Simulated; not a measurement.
# Structures of HfSn$_{3}$: which is lowest?

Plane-wave DFT with scalar-relativistic PAW potentials, cutoff 420 eV, Γ-centred meshes chosen by cell and gap, Gaussian smearing with energies taken to zero width. Every cell was relaxed (cell and atoms) in a run of its own, within the symmetry of its start. Functional: PBE.

Relaxed structures (starts from databases or built by putting these elements on another compound's sites):
A. Pm-3m, 4 atoms in the computed cell, a = 4.609 Å; sites (symmetry × multiplicity) Hf m-3m × 1, Sn 4/mm.m × 3; start: built
B. Fm-3m, 4 atoms in the computed cell, a = 7.413 Å; sites (symmetry × multiplicity) Hf m-3m × 4, Sn -43m × 8 + m-3m × 4; start: built

Rank them by energy. Could pressure change the order?

| structure | group | E − E(lowest) (meV/atom) | V (Å³/atom) | gap on mesh (eV) |
| --- | --- | --- | --- | --- |
| A | Pm-3m | 0.0 | 24.47 | 0.00 |
| B | Fm-3m | 164 | 25.46 | 0.00 |

A is lowest, 164 meV/atom under B. The lowest is also the densest of these, so pressure wouldn't bring one of the others in at first order. Other structures may lie lower than all of these, and vibrations aren't counted.

Spin-orbit coupling is left out, which matters for the bands of heavy elements.

Timing: of two timed runs behind this (PBE cell relaxation; inputs of 4 atoms), the shorter took 59 s of wall time and the longer 2.2 min, on one thread of Arm Neoverse N1 or Intel Xeon Platinum 8488C (Sapphire Rapids). The hosts were shared, and the program was a development build.
